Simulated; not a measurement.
**k/tetragonal_perovskite: the band gap up the ladder of functionals**

An exercise on one series of results from a longer session: the logs are not shown, and one member is left open.

Code: an electronic-structure code. PAW datasets, plane waves. Note: simulated data, non-magnetic, for a generated structure that need not be the stable one.

### Starting point

The cell was relaxed beforehand with r2SCAN.

It is orthorhombic, Pmm2 (No. 25); a = 4.099 Å, b = 8.112 Å, c = 4.158 Å in the conventional setting, 13.83 Å³ an atom. Near Ba stand 12 O at 2.82–2.98 Å; near Ti stand 5 O at 1.82–2.06 Å; near O stand 2 Ti at 2.06 Å and 4 Ba at 2.82–2.90 Å; near O stand 1 Ti at 1.96 Å and 1 Hf at 2.11 Å and 2 Ba at 2.86 Å; near O stand 1 Ti at 1.82 Å.

Structure file:

```
Ba Ti O Hf
1.0
     4.09932    0.00000    0.00000
     0.00000    8.11165    0.00000
     0.00000    0.00000    4.15767
Ba Ti O Hf
2 1 6 1
Direct
  0.50000 0.24187 0.41837
  0.50000 0.75813 0.41837
  0.00000 0.00000 0.89324
  0.50000 0.00000 0.93236
  0.00000 0.23996 0.93837
  0.00000 0.00000 0.45645
  0.50000 0.50000 0.92856
  0.00000 0.76004 0.93837
  0.00000 0.50000 0.42938
  0.00000 0.50000 0.92653
```

The first run:

Input file input.yaml:

```yaml
crystal:
  lattice:
    - [4.0993181181, 0.0, 0.0]
    - [0.0, 8.1116486618, 0.0]
    - [0.0, 0.0, 4.1576719712]
  atoms:
    - { symbol: Ba, position: [0.5, 0.241873341, 0.4183694649] }
    - { symbol: Ti, position: [0.0, 0.0, 0.8932429235] }
    - { symbol: O, position: [0.5, 0.0, 0.9323632143] }
    - { symbol: O, position: [0.0, 0.239959513, 0.938374981] }
    - { symbol: O, position: [0.0, 0.0, 0.4564523648] }
    - { symbol: Ba, position: [0.5, 0.758126659, 0.4183694649] }
    - { symbol: Hf, position: [0.0, 0.5, 0.9265278127] }
    - { symbol: O, position: [0.5, 0.5, 0.9285553608] }
    - { symbol: O, position: [0.0, 0.760040487, 0.938374981] }
    - { symbol: O, position: [0.0, 0.5, 0.429375452] }
kpoints:
  mp_grid: { grid: [6, 4, 6] }
  band_path:
    path:
      - [[0.0, 0.0, 0.0], [0.5, 1.472326929037e-34, -2.783042710433e-18], [0.5, 0.5, -2.783042710433e-18], [-3.971370045672e-51, 0.5, 3.341967554549e-35], [0.0, 0.0, 0.0], [-1.909788814319e-34, -7.363423954873e-51, 0.5], [0.5, 1.472326929037e-34, 0.5], [0.5, 0.5, 0.5], [5.423813512648e-35, 0.5, 0.5], [-1.909788814319e-34, -7.363423954873e-51, 0.5]]
      - [[0.5, 1.472326929037e-34, -2.783042710433e-18], [0.5, 1.472326929037e-34, 0.5]]
      - [[-3.971370045672e-51, 0.5, 3.341967554549e-35], [5.423813512648e-35, 0.5, 0.5]]
      - [[0.5, 0.5, -2.783042710433e-18], [0.5, 0.5, 0.5]]
    npoints: 10
hamiltonian:
  xc: pbe
scf:
  occupations: { method: fermi_dirac, width: 0.02 }
  n_extra_bands: 6
output:
  forces: true
  stress: true
  eigenvalues: true
```

Launch:

```console
dft run input.yaml --threads 2 --pin off --max-ram 29491MiB --backend cpu --events-out ev --progress --plain --runs-dir out
```

Among the steps run: PBE bands along the symmetry lines; Single point with r2SCAN; Single point with HSE06; PBE+SOC; Single point with PBE0.

One table of the session follows, with a row left open; its other results are not shown here.

| level | gap (eV) |
| --- | --- |
| PBE | 2.48 |
| r2SCAN | ? |
| HSE06 | 3.95 |
| PBE+SOC | 2.48 |
| PBE0 | 4.71 |

**Question.** Estimate the row for r2SCAN.

**Answer.** gap (eV): 2.84. In the column «gap (eV)» it lies between PBE+SOC (2.48) and HSE06 (3.95).

Meshes: PBE 6×4×6, r2SCAN 6×4×6, HSE06 4×2×4, PBE+SOC 6×4×6, PBE0 4×2×4

The gap runs from 2.48 eV (PBE+SOC) to 4.71 eV (PBE0). Against HSE06, PBE is short by 1.47 eV, at 63 % of it, and r2SCAN 72 %. PBE0 lies 0.76 eV above HSE06, which differs from it by screening the long-range exchange.

To keep in mind: Warnings in the runs' records: stress scf threshold loose, stress exchange threshold loose.

Timing: 5 timed runs behind this (inputs of 10 atoms) needed 23 to 89 s of wall time each (median 39 s), on 2 threads of AMD EPYC 7R13 (Zen 3), plus one NVIDIA H100 GPU for 3 of the runs. For example: PBE band structure, 34 s on 2 threads; r2SCAN single point, 39 s on 2 threads; PBE0 single point, 60 s on one NVIDIA H100 GPU, with 2 threads; HSE06 single point, 89 s on one NVIDIA H100 GPU, with 2 threads. The times give a sense of scale, and aren't a controlled comparison. The hosts were shared, so the times are rough. The program was a development build.
